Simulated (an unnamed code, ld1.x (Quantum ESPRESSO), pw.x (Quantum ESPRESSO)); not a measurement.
Equation-of-state test of one PAW potential (Ru)

Ru, PAW, made with ld1.x (Quantum ESPRESSO) 7.5 (PBE, scalar-relativistic). Core [Ar] 3d10 4s2, reference 4p6 4d7 5s1 5p0. Waves: 5s (bound): rcut 2.55, rcutus 3.05 bohr; 5s channel at 0.4 Ry: rcut 2.55, rcutus 3.05 bohr; 4p (bound): rcut 1.50, rcutus 1.55 bohr; 5p (bound, empty): rcut 1.50, rcutus 1.55 bohr; 4d (bound): rcut 1.75, rcutus 2.30 bohr; 4d channel at 2.1 Ry: rcut 1.75, rcutus 2.30 bohr. Local part: all-electron potential smoothed inside 2.50 bohr (lloc = -1). Core correction: Bessel-smoothed model core inside 1.20 bohr. Augmentation charge: BESSEL, radius 1.15 bohr.

Crystal test: bcc Ru in pw.x 7.5, no spin, 15³ k-points, Fermi–Dirac smearing 0.01 Ry, cutoffs 75/600 Ry. The reference is all-electron LAPW (unnamed code) with the same functional, mesh and smearing; V0 and B0 come from Birch–Murnaghan fits to the pressures at five volumes. Errors are pseudo minus all-electron; Δ is the rms difference of the E(V) curves that follow from these fits, minima aligned, over ±6 % about the mean V0. Mesh and smearing are coarse, so the numbers serve the comparison and aren't converged zero-temperature values; the lattice is a test structure that the element need not adopt.

```json
{"V (Å³/atom)": "13.482", "P all-electron (GPa)": "18.03", "P pseudo (GPa)": "23.53"}
{"V (Å³/atom)": "13.837", "P all-electron (GPa)": "9.23", "P pseudo (GPa)": "13.93"}
{"V (Å³/atom)": "14.192", "P all-electron (GPa)": "1.63", "P pseudo (GPa)": "5.63"}
{"V (Å³/atom)": "14.547", "P all-electron (GPa)": "-4.93", "P pseudo (GPa)": "-1.50"}
{"V (Å³/atom)": "14.902", "P all-electron (GPa)": "-10.59", "P pseudo (GPa)": "-7.67"}
```

All-electron: a0 = 3.056 Å (V0 = 14.28 Å³/atom), B0 = 274.2 GPa.

Pseudopotential: mean pressure error (GPa): +4.11; a0 (Å): 3.070; a0 error (%): +0.45; B0 error (%): +1.9; Δ (meV/atom): 11.9. The largest radius (3.05 bohr) exceeds half the bond length (2.50 bohr), so the spheres overlap, which is one possible source of error among others.

Question: At the middle volume, how do free energy and pressure move when the wave cutoff is lowered (ecutrho held at 600 Ry)?

Answer:

```csv
cutoff (Ry),shift of F (meV/atom),shift of P (GPa)
34,+188.4,-8.58
45,+45.7,-1.48
60,+3.4,-0.26
```

The run at the middle volume (120 k-points, 11 iterations) took about 38 s on one core of a shared host (Neoverse-V1, 32 threads, 247 GiB, load 25).
